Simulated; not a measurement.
Method: DFT PBE, scalar-relativistic, plane waves, PAW. All cells share a 420 eV cutoff and Γ-centred k meshes spaced at most about 0.3 Å⁻¹ (2π included). No spin polarisation.

Each guess is relaxed in cell and atoms at zero pressure, on a coarse mesh first where it starts far from rest and then on a converged one. The steps can't lower the symmetry of the start, but it can rise. Energies are static (0 K, no zero-point motion).

Two unrelaxed guesses for Sc3GaN4:

A.

```cif
data_structure
_symmetry_space_group_name_H-M 'Pmmm'
_symmetry_Int_Tables_number 47
_cell_length_a 3.4391
_cell_length_b 4.8636
_cell_length_c 6.8782
_cell_angle_alpha 90.000
_cell_angle_beta 90.000
_cell_angle_gamma 90.000
_cell_volume 115.05
loop_
_atom_site_label
_atom_site_type_symbol
_atom_site_symmetry_multiplicity
_atom_site_Wyckoff_symbol
_atom_site_fract_x
_atom_site_fract_y
_atom_site_fract_z
_atom_site_occupancy
Sc1 Sc 1 a 0.00000 0.00000 0.00000 1
Sc2 Sc 2 t 0.50000 0.50000 0.25000 1
Ga1 Ga 1 c 0.00000 0.00000 0.50000 1
N1 N 1 e 0.00000 0.50000 0.00000 1
N2 N 2 s 0.50000 0.00000 0.25000 1
N3 N 1 g 0.00000 0.50000 0.50000 1
```

B.

```cif
data_structure
_symmetry_space_group_name_H-M 'P-43m'
_symmetry_Int_Tables_number 215
_cell_length_a 4.8636
_cell_length_b 4.8636
_cell_length_c 4.8636
_cell_angle_alpha 90.000
_cell_angle_beta 90.000
_cell_angle_gamma 90.000
_cell_volume 115.05
loop_
_atom_site_label
_atom_site_type_symbol
_atom_site_symmetry_multiplicity
_atom_site_Wyckoff_symbol
_atom_site_fract_x
_atom_site_fract_y
_atom_site_fract_z
_atom_site_occupancy
Sc1 Sc 3 d 0.00000 0.00000 0.50000 1
Ga1 Ga 1 b 0.50000 0.50000 0.50000 1
N1 N 4 e 0.25000 0.25000 0.25000 1
```

Task: Where do they end, and which end is lower?

Result: A ends lower, by 129 meV/atom. A: Pmmm at 14.4 Å³/atom → Pmmm at 11.1 Å³/atom; B: P-43m at 14.4 Å³/atom → P-43m at 13.9 Å³/atom. Counting N atoms around Ga and Sc (those within 1.25 times the shortest such distance or 1.15 times the sum of covalent radii), the end of A has Sc 6, Ga 6 and the end of B has Sc 4, Ga 4. End of A. Conventional cell: a = 3.155 Å, b = 4.500 Å, c = 6.259 Å. Sc on a site of symmetry mmm has 6 N at 2.25 Å and 2 Ga at 3.13 Å; around Ga lie 6 N at 2.20–2.25 Å, 10 Sc at 3.13–3.15 Å and 2 Ga at 3.16 Å; N on a site of symmetry mmm has 6 Sc at 2.24–2.25 Å; 3 more sites not described. End of B. Conventional cell: a = 4.809 Å. Around Sc lie 4 N at 2.10 Å; Ga has 4 N at 2.02 Å; N is surrounded by 1 Ga at 2.02 Å and 3 Sc at 2.10 Å.

Cells without such a test can be saddle points. Shaken at random and relaxed again, the end of A came back. Neither end is the lowest form computed: that has Sc and Ga ordered on rock salt sites, space group P4/mmm (No. 123) and lies 2 meV/atom below the better end. Some structure types and database cells were kept out of the candidates from the start, so a known form may be missing.
